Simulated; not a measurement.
# SbAs: energy less free atoms and pressure against volume scale

Periodic Kohn-Sham DFT of a crystal at fixed atoms, scaled to volume_scale times the given cell; pressure positive in compression, energy less spherical unpolarised free atoms, largest_vzz the field gradient of largest size among the nuclei. The results are calculated, by an electronic-structure code.

The cell before it is scaled or strained (space group Fm-3m, No. 225):
```
cell vectors (Å)
   0.0000     2.9250     2.9250
   2.9250     0.0000     2.9250
   2.9250     2.9250     0.0000
atoms (fractions of the cell vectors)
As  0.00000  0.00000  0.00000
Sb  0.50000  0.50000  0.50000
```

Settings of every row: method all-electron LAPW; functional PBE; relativity scalar; k mesh 13x13x13; filling fermi-dirac; smearing width 0.03 eV; basis error target 1 meV/atom; nucleus gaussian.

Atom start moment: 0 on all atoms.

Limits: no spin-orbit coupling on heavy atoms; the cell comes from a prototype or a list of computed structures and needn't be the stable phase.

| row | volume scale | V (Å³/atom) | energy less free atoms (eV/atom) | pressure (GPa) |
| --- | --- | --- | --- | --- |
| 1 | 0.9405 | 23.536 | -4.3221 | 4.644 |
| 2 | 0.98 | 24.525 | -4.3404 | 1.421 |
| 3 | 1 | 25.026 | -4.3426 | 0.025 |
| 4 | 1.02 | 25.526 | ? | ? |
| 5 | 1.06 | 26.527 | -4.326 | -3.379 |

Question: what energy less free atoms and pressure should row 4 give?

Worked fit of energy less free atoms. Take u = (V_r/V)^(2/3) − 1 with V_r = 24.776 Å³ an atom, which is twice the finite (Eulerian) strain; such expansions in the strain, on which the Birch-Murnaghan equation of state is built, carry the rest volume and the bulk modulus. The shown rows have u = 0.03482, 0.00681, -0.00667, -0.0445. Least squares give energy less free atoms = −4.34205 + 0.163 × u + 11.767 × u² eV/atom; a straight line predicts inner rows, each left out in turn, worse (root mean square 0.012 against 2.1e-05 eV/atom). All shown rows lie on it to the printed digit. Its lowest point lies at u = -0.0069, or V = 25.04 Å³ an atom, and the curvature there gives the bulk modulus at fixed shape and fractions, B = (4/9)(1 + u)² E″(u)/V = 66 GPa. The withheld row has u = -0.01969, so the fit gives −4.34205 + 0.163 × (-0.01969) + 11.767 × (-0.01969)² = -4.3407 eV/atom.

The calculation gave -4.3407 eV/atom. The fit meets it to the printed digit.

Worked fit of pressure. Take u = (V_r/V)^(2/3) − 1 with V_r = 24.776 Å³ an atom, which is twice the finite (Eulerian) strain; such expansions in the strain, on which the Birch-Murnaghan equation of state is built, carry the rest volume and the bulk modulus. The shown rows have u = 0.03482, 0.00681, -0.00667, -0.0445. Least squares give pressure = 0.7035 + 103.754 × u + 270.03 × u² GPa; a straight line predicts inner rows, each left out in turn, worse (root mean square 0.28 against 0.0032 GPa). The rows lie off it by 0.000, -0.002, 0.002, 0.000. The pressure vanishes at u = -0.0069, or V = 25.03 Å³ an atom, and there the bulk modulus at fixed shape and fractions is B = −V dP/dV = (2/3)(1 + u) dP/du = 66.2 GPa. The withheld row has u = -0.01969, so the fit gives 0.7035 + 103.754 × (-0.01969) + 270.03 × (-0.01969)² = -1.235 GPa.

The calculation gave -1.234 GPa. The fit lies 0.001 GPa (0.012 % of the column's range) below it, one unit of the last digit.

Timing: 5 timed runs behind this (inputs of 2 atoms) needed 12 to 24 s of wall time each (median 14 s), on one thread of Intel Xeon Platinum 8488C (Sapphire Rapids). Launch command: `dft run input.yaml --threads 1 --pin off --max-ram 2048MiB --backend cpu --events-out ev --progress --plain --runs-dir out`. The hosts were shared with other jobs. The program was a development build.
